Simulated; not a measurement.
Method: DFT PBE, scalar-relativistic, plane waves, PAW. All cells share a 420 eV cutoff and Γ-centred k meshes spaced about 0.3 Å⁻¹ or finer (0.25 for metals, 2π included). No spin polarisation.

Temperature and zero-point effects are left out.

Two forms of In₆O were relaxed alike.

A.

```
CELL_PARAMETERS angstrom
5.88166 0.00000 0.00000
-2.94083 5.09367 0.00000
0.00000 0.00000 11.46251
ATOMIC_POSITIONS crystal
In 0.66404 0.67398 0.62402
In 0.00994 0.67398 0.87598
In 0.32602 0.33596 0.87598
In 0.00994 0.33596 0.62402
In 0.66404 0.99006 0.87598
In 0.32602 0.99006 0.62402
In 0.99006 0.66404 0.37598
In 0.33596 0.00994 0.12402
In 0.99006 0.32602 0.12402
In 0.67398 0.00994 0.37598
In 0.67398 0.66404 0.12402
In 0.33596 0.32602 0.37598
O 0.66667 0.33333 0.75000
O 0.33333 0.66667 0.25000
```

B.

```
CELL_PARAMETERS angstrom
3.34456 0.00000 0.00000
0.00000 3.34456 0.00000
0.00000 0.00000 15.35567
ATOMIC_POSITIONS crystal
In 0.50000 0.50000 0.82535
In 0.50000 0.50000 0.17465
In 0.00000 0.00000 0.00000
In 0.00000 0.00000 0.34173
In 0.00000 0.00000 0.65827
In 0.50000 0.50000 0.50000
O 0.50000 0.50000 0.00000
```

Task: Which is lower in energy, and by how much?

Result: A is lower, by 15 meV/atom. A has space group P-31c (No. 163), 24.5 Å³/atom and no gap on its mesh; B has space group P4/mmm (No. 123), 24.5 Å³/atom and no gap. Counting In atoms around O (those within 1.25 times the shortest such distance or 1.15 times the sum of covalent radii, 1.27 where that leaves under three; a plus sign parts nearer from farther groups; the shortest distance is added where it exceeds 1.18 times the sum of covalent radii), A has O 6 from 2.5 Å and B has O 4+2. In A, around In lie 1 O at 2.48 Å and 12 In at 3.33–3.53 Å; O has 6 In at 2.48 Å. In B, In on a site of symmetry 4mm has 1 O at 2.68 Å and 12 In at 3.34–3.58 Å; In on a site of symmetry 4/mmm has 4 O at 2.36 Å, 4 In at 3.34 Å and 8 In at 3.58 Å; around O lie 4 In at 2.36 Å and 2 In at 2.68 Å; 2 more sites not described. Both come from trial cells of a structure search, whose lowest cell (P3m1, 24.8 Å³/atom) lies 114 meV/atom below the lower of the two.

The k mesh leaves some 4 meV/atom of noise in the energy of each metallic cell. Trial moments fell under 0.15 μB along the way in P-31c and P4/mmm; another start might hold them. Cells relaxed within their symmetry can be saddle points. Some structure types and database cells were kept out of the candidates from the start, so a known form may be missing.

Wall-clock times with 7 to 14 atoms in the input, where recorded: PBE single point (4 runs), 8.7 to 22 s each on one thread; PBE cell relaxation (3 runs), 2 to 6.8 min each on 1 to 4 threads. They ran on Arm Neoverse V2 or Intel Xeon 6975P-C (Granite Rapids). Launch command of the longest: `dft run input.yaml --threads 4 --pin off --max-ram 10240MiB --backend cpu --events-out ev --progress --plain --runs-dir out`. The times give a sense of scale, and aren't a controlled comparison. The hosts were shared, so the times are rough. The program was a development build.
